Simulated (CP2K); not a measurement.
TiO:

```
Ti O
1.0
     3.49211    0.00000    0.00000
     1.74605    3.02425    0.00000
     1.74605    1.00808    2.85129
Ti O
1 1
Cartesian
  0.0000 0.0000 0.0000
  1.7461 1.0081 0.7128
```

The cell comes from a database or a generator and needn't be the stable form of this composition.

Base run:

* Program: CP2K 2026.2
* Functional: WC
* Potentials or basis: POTENTIAL_UZH Ti GTH-PBE-q12, O GTH-PBE-q6; TZVP-MOLOPT-PBE-GTH basis
* Density cutoff: 11565 eV
* k mesh: 9 × 9 × 9
* Occupations: fermi-dirac, width 0.05 eV
* Spin: no spin polarisation

Its results: band gap on the k mesh none (metal or under the smearing width); pressure -25.3 GPa.

Problem. The run is repeated on the same cell with these changes: functional from WC to LDA. What comes out?

Solution. Band gap on the k mesh none (metal or under the smearing width); pressure -28.6 GPa.

LDA binds more tightly than WC, so the same cell stands under less pressure.

Caveats: the potentials were made for another functional, which shifts forces and pressure; the basis of atomic orbitals isn't converged, which shifts pressures, moduli and gaps; semilocal functionals often make such compounds metallic where correlation or magnetic order opens a gap, which also shifts bond lengths; the pressure on the cell as given is tens of GPa (some runs).

Not every run made on this cell is shown here.

Wall times with 2 atoms in the input: LDA band structure, 51 s; WC band structure, 54 s. They ran on one thread of Arm Neoverse V1. Launch command: `OMP_NUM_THREADS=1 cp2k.psmp -i tio_bands.inp -o tio_bands.out`. This isn't a like-for-like benchmark. The hosts were shared with other jobs.
